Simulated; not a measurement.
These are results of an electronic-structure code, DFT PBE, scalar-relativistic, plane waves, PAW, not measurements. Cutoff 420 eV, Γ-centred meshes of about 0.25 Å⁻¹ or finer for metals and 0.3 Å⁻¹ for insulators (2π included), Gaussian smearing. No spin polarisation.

These are static total energies at zero pressure.

Two forms of Si2N were relaxed alike.

A.

Space group P-3m1 (No. 164). a = 2.871 Å, b = 2.871 Å, c = 11.785 Å, α = 90.00°, β = 90.00°, γ = 120.00°
| atom | site | symmetry | x | y | z |
| --- | --- | --- | --- | --- | --- |
| Si | 2d | 3m. | 0.3333 | 0.6667 | 0.2911 |
| Si | 2d | 3m. | 0.3333 | 0.6667 | 0.0866 |
| N | 2d | 3m. | 0.6667 | 0.3333 | 0.3394 |

B.

Space group R-3m:H (No. 166). a = 2.863 Å, b = 2.863 Å, c = 36.192 Å, α = 90.00°, β = 90.00°, γ = 120.00°
```
atom  site  symmetry       x       y       z
  Si    6c        3m  0.3333  0.6667  0.9048
  Si    6c        3m  0.3333  0.6667  0.9719
   N    6c        3m  0.0000  0.0000  0.8888
```

Question: Which form is favoured at zero pressure, and by what margin per atom?

Answer: B is lower, by 22 meV/atom. A has space group P-3m1 (No. 164), 14.0 Å³/atom and no gap on its mesh; B has space group R-3m (No. 166), 14.3 Å³/atom and no gap. A and B both hold Si–Si pairs. In A, Si on its first site has 3 N at 1.75 Å and 1 Si at 2.41 Å; Si on its second site is surrounded by 1 Si at 2.41 Å, 3 Si at 2.63 Å and 6 Si at 2.87 Å; around N lie 3 Si at 1.75 Å. In B, around Si on its first site lie 3 N at 1.75 Å and 1 Si at 2.43 Å; around Si on its second site lie 1 Si at 2.43 Å, 3 Si at 2.62 Å and 6 Si at 2.86 Å; N is surrounded by 3 Si at 1.75 Å. Both come from trial cells of a structure search, whose lowest cell (Pnma, 14.0 Å³/atom) lies 18 meV/atom below the lower of the two.

The k mesh leaves some 4 meV/atom of noise in the energy of each metallic cell. No dispersion correction is applied, so the spacing and binding between layers, chains or molecules are poorly described (P-3m1, R-3m), and this can change margins and order among such cells. Trial moments fell under 0.15 μB along the way in P-3m1 and R-3m; another start might hold them. With atoms moved at random, A went lower on a coarse mesh, which no converged run confirmed. Other cells relaxed within their symmetry can be saddle points. Some structure types and database cells were kept out of the candidates from the start, so a known form may be missing.

Wall times, where recorded: PBE single point (4 runs, 6 atoms), 2.5 to 6.3 s each; PBE cell relaxation (3 runs, 6 to 12 atoms), 16 to 75 s each. They ran on one thread of AMD EPYC 9R45 (Zen 5). Launch command: `dft run input.yaml --threads 1 --pin off --max-ram 2560MiB --backend cpu --events-out ev --progress --plain --runs-dir out`. The times give a sense of scale, and aren't a controlled comparison. The hosts were shared, and the program was a development build.
